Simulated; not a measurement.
Na2IBr as one 4-atom ordering (R-3m) on the rocksalt lattice, relaxed with r2SCAN: 5 runs, each a calculation of independent-particle optics. The symmetry is R-3m (No. 166, trigonal); a = 4.392 Å, c = 21.491 Å in the conventional setting, 29.92 Å³ an atom. Br has 6 Na at 3.03 Å; I has 6 Na at 3.18 Å; Na has 3 Br at 3.03 Å and 3 I at 3.18 Å. Computed, not measured; no magnetism was allowed, and whether the structure is a known phase isn't checked.

```xyz
4
Lattice="2.1962 1.2680 7.1636 -2.1962 1.2680 7.1636 0.0000 -2.5360 7.1636" Properties=species:S:1:pos:R:3 pbc="T T T"
Br    2.1962    1.2680    7.1636
I     0.0000    0.0000   10.7455
Na    0.0000    0.0000    5.5073
Na    0.0000    0.0000   15.9836
```

On meshes this coarse, single peaks can be features of the mesh. No local fields, no excitons; the zone sum runs over the cells of the mesh, and ε∞ includes the bands left out of the spectrum. Up to four peaks are listed, those above 15 % of the tallest and inside the complete range; the four can differ from row to row. Rows marked drawn have settings drawn at random (some not listed).

| functional | k mesh | broadening (eV) | scissors (eV) | range (eV) | settings | direct gap on the mesh before scissors (eV) | ε∞ xx | ε∞ yy | ε∞ zz | complete up to (eV) | tallest peaks of mean ε₂ (eV) |
| --- | --- | --- | --- | --- | --- | --- | --- | --- | --- | --- | --- |
| PBE | 6×6×6 | 0.1 | 0.00 | 0–17 | chosen | 3.33 | 3.52 | 3.52 | 3.51 | 17.0 | 6.40 7.05 7.65 7.95 |
| r2SCAN | 6×6×6 | 0.1 | 0.00 | 0–17 | chosen | 4.05 | 3.20 | 3.20 | 3.20 | 17.0 | 7.10 8.65 8.85 10.55 |
| PBE | 6×6×6 | 0.1 | 1.04 (to HSE06) | 0–17 | chosen | 3.33 | 3.22 | 3.22 | 3.21 | 17.0 | 7.45 8.10 8.70 9.00 |
| LDA | 4×4×4 | 0.25 | 0.30 | 0–10 | drawn | 2.99 | 3.57 | 3.57 | 3.57 | 10.0 | 6.40 8.00 |

Problem. Estimate from these rows what the further settings give.
```csv
functional,k mesh,broadening (eV),scissors (eV),range (eV),settings
r2SCAN,4×4×4,0.05,0.00,0.5–10,drawn
```

Solution.
```csv
functional,k mesh,broadening (eV),scissors (eV),range (eV),settings,direct gap on the mesh before scissors (eV),ε∞ xx,ε∞ yy,ε∞ zz,complete up to (eV),tallest peaks of mean ε₂ (eV)
r2SCAN,4×4×4,0.05,0.00,0.5–10,drawn,4.05,3.20,3.20,3.20,10.0,7.20 8.60
```

No spin-orbit coupling is included; it can move band edges with weight on the heavy atoms by tenths of an eV.

Cost: 5 timed runs behind this (inputs of 4 atoms) took 20 to 60 s of wall time each (median 37 s), on 4 threads of Arm Neoverse V1. Launch command: `dft run input.yaml --threads 4 --pin off --max-ram 3686MiB --backend cpu --events-out ev --progress --plain --runs-dir out`. The hosts were shared with other jobs. The program was a development build.
